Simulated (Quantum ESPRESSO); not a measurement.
The system is RuN.

```
Ru N
1.0
     0.00000    2.44744    2.44744
     2.44744    0.00000    2.44744
     2.44744    2.44744    0.00000
Ru N
1 1
Direct
  0.00000 0.00000 0.00000
  0.25000 0.25000 0.25000
```

The cell comes from a database or a generator and needn't be the stable form of this composition.

- Program: Quantum ESPRESSO 7.5
- Task: single point
- Functional: PBE
- Potentials or basis: SSSP 1.3 efficiency PBE
- Cutoff: 816 eV
- Density cutoff: 6531 eV
- k mesh: 9 × 9 × 9
- Occupations: fermi-dirac, width 0.05 eV
- Spin: no spin polarisation

On this cell: pressure -34.8 GPa; largest force zero by symmetry; band gap on the k mesh none (metal or under the smearing width).

The same run follows on a disturbed copy (atoms moved at random, drawn with an rms of 0.05 Å):

```xyz
2
Lattice="0.0000 2.4474 2.4474 2.4474 0.0000 2.4474 2.4474 2.4474 0.0000" Properties=species:S:1:pos:R:3 pbc="T T T"
Ru    0.0035    0.0118    0.0065
N     1.2479    1.2499    1.1776
```

Task: What changes?

Result: The energy (extrapolated to zero smearing) moves by +4.9 meV/atom; pressure -34.6 GPa; largest force 0.329 eV/Å; band gap on the k mesh none (metal or under the smearing width).

Forces in eV/Å, atoms in the order of the input:
```
Ru   0.125  0.091 -0.290
N   -0.125 -0.091  0.290
```

Stress tensor (GPa, compression positive):
```
-34.62  -0.30   0.00
 -0.30 -34.64   0.07
  0.00   0.07 -34.42
```

Caveats: the pressure on the cell as given is tens of GPa (some runs); the cell as given lies far from equilibrium (some runs).

Run times: of two timed runs behind this (PBE single point; inputs of 2 atoms), the shorter took 19 s of wall time and the longer 3 min, on one thread of Arm Neoverse V1. Launch command: `OMP_NUM_THREADS=1 pw.x -in pw.in > pw.out`. The hosts were shared with other jobs.
